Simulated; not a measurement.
Computed with DFT PBE, scalar-relativistic, plane waves, PAW. Settings: cutoff 420 eV, Γ-centred meshes spaced at most about 0.3 Å⁻¹, and about 0.25 Å⁻¹ or finer for metals (2π included), Gaussian smearing. No spin polarisation.

Energies over the elements count from the elements' standard structures at the same level (O₂ as a molecule), with no fitted energy shifts.

Temperature and zero-point effects are left out. The comparison covers the computed candidates alone. The reference form of Se is held partly by dispersion forces, which this level lacks.

A search for Mg₂BeSeO₂ gave 4 distinct relaxed structures. Coordination counts O or Se atoms around Be and Mg (for each partner element, those within 1.25 times its shortest distance or 1.15 times the sum of covalent radii, where it is the nearest in units of that sum or under 1.3; a plus sign parts groups by distance over the sum of covalent radii; the shortest distance is added where it exceeds 1.18 times the sum of covalent radii). Cells relaxed within their symmetry can be saddle points.

**Question.** Which structure of Mg₂BeSeO₂ came out lowest?

**Answer.** The one with space group P4/mmm (No. 123), reached from: random cell. It has a = 3.507 Å, c = 5.880 Å, 12.0 Å³/atom, no gap on the mesh. Mg has 4 O at 2.20 Å, 1 Mg at 2.65 Å, 4 Be at 2.81 Å and 4 Se at 2.96 Å; Be has 4 O at 1.75 Å, 8 Mg at 2.81 Å and 2 Se at 2.94 Å; Se has 2 Be at 2.94 Å and 8 Mg at 2.96 Å; O has 2 Be at 1.75 Å and 4 Mg at 2.20 Å. Its energy over the elements is −1.80 eV/atom. Whether it is stable depends on the other phases of the system, which aren't compared here. An observed structure of this formula, if there is one, may be missing.

Space group P4/mmm (No. 123). a = 3.507 Å, b = 3.507 Å, c = 5.880 Å, α = 90.00°, β = 90.00°, γ = 90.00°
```json
{"atom": "Mg", "site": "2g", "symmetry": "4mm", "x": "0.0000", "y": "0.0000", "z": "0.7749"}
{"atom": "Be", "site": "1c", "symmetry": "4/mmm", "x": "0.5000", "y": "0.5000", "z": "0.0000"}
{"atom": "Se", "site": "1d", "symmetry": "4/mmm", "x": "0.5000", "y": "0.5000", "z": "0.5000"}
{"atom": "O", "site": "2f", "symmetry": "mmm.", "x": "0.0000", "y": "0.5000", "z": "0.0000"}
```

**Question.** How much higher is the Cmmm structure with 15.6 Å³/atom and coordination Mg 4+1, Be 4 from 3.0 Å (reached from: CeAlCu2Ni2 type (Cmmm))?

**Answer.** 0.63 eV/atom. It has no gap on its mesh.

**Question.** How much higher is the P-4m2 structure with 15.7 Å³/atom and coordination Mg 5, Be 4 (reached from: Nd2FeSi2Ru type (P-4m2))?

**Answer.** 251 meV/atom. It has no gap on its mesh.

Some candidate types were left out of the draw beforehand, so a known form may be missing.
